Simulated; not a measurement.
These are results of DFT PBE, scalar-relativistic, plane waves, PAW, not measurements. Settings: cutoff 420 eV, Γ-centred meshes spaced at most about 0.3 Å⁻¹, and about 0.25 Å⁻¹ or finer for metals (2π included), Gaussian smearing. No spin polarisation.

Each guess is relaxed in cell and atoms at zero pressure, on a coarse mesh first where it starts far from rest and then on a converged one. The steps can't lower the symmetry of the start, but it can rise. Energies are static (0 K, no zero-point motion).

Two unrelaxed guesses for La5N:

A.

```cif
data_structure
_symmetry_space_group_name_H-M 'F-43m'
_symmetry_Int_Tables_number 216
_cell_length_a 8.6599
_cell_length_b 8.6599
_cell_length_c 8.6599
_cell_angle_alpha 90.000
_cell_angle_beta 90.000
_cell_angle_gamma 90.000
_cell_volume 649.44
loop_
_atom_site_label
_atom_site_type_symbol
_atom_site_symmetry_multiplicity
_atom_site_Wyckoff_symbol
_atom_site_fract_x
_atom_site_fract_y
_atom_site_fract_z
_atom_site_occupancy
La1 La 4 c 0.25000 0.25000 0.25000 1
La2 La 16 e 0.62411 0.12411 0.12411 1
N1 N 4 a 0.00000 0.00000 0.00000 1
```

B.

```cif
data_structure
_symmetry_space_group_name_H-M 'P6/mmm'
_symmetry_Int_Tables_number 191
_cell_length_a 5.2130
_cell_length_b 5.2130
_cell_length_c 8.1740
_cell_angle_alpha 90.000
_cell_angle_beta 90.000
_cell_angle_gamma 120.000
_cell_volume 192.37
loop_
_atom_site_label
_atom_site_type_symbol
_atom_site_symmetry_multiplicity
_atom_site_Wyckoff_symbol
_atom_site_fract_x
_atom_site_fract_y
_atom_site_fract_z
_atom_site_occupancy
La1 La 4 h 0.33333 0.66667 0.80414 1
La2 La 1 b 0.00000 0.00000 0.50000 1
N1 N 1 a 0.00000 0.00000 0.00000 1
```

Task: Do they relax into the same structure? If not, which is lower?

Result: No. B ends lower, by 0.41 eV/atom. A: F-43m at 27.1 Å³/atom → F-43m at 32.1 Å³/atom; B: P6/mmm at 32.1 Å³/atom → P6/mmm at 27.4 Å³/atom. Counting La atoms around N (those within 1.25 times the shortest such distance or 1.15 times the sum of covalent radii; the shortest distance is added where it is long for a bond), the end of A has N 16 from 3.8 Å and the end of B has N 14 from 3.4 Å. End of A. Conventional cell: a = 9.170 Å. Around La on a site of symmetry -43m lie 12 La at 3.80 Å and 4 N at 3.97 Å; around La on a site of symmetry 3m lie 6 La at 3.21–3.27 Å, 3 La at 3.80 Å and 3 N at 3.80 Å; N has 16 La at 3.80–3.97 Å. End of B. Conventional cell: a = 5.286 Å, c = 6.792 Å. La on a site of symmetry 3m has 4 La at 3.02–3.05 Å, 3 N at 3.40 Å, 3 La at 3.59 Å, 1 La at 3.77 Å and 3 La at 4.29 Å; La on a site of symmetry 6/mmm is surrounded by 2 N at 3.40 Å and 12 La at 3.59 Å; N is surrounded by 14 La at 3.40 Å.

Ends held by symmetry can be saddle points. Neither end is the lowest form computed: that has space group F-43m (No. 216) and lies 0.42 eV/atom below the better end. Even the lowest of the cells shown lies +0.65 eV/atom against the elements. Some candidate types were left out of the draw beforehand, so a known form may be missing.
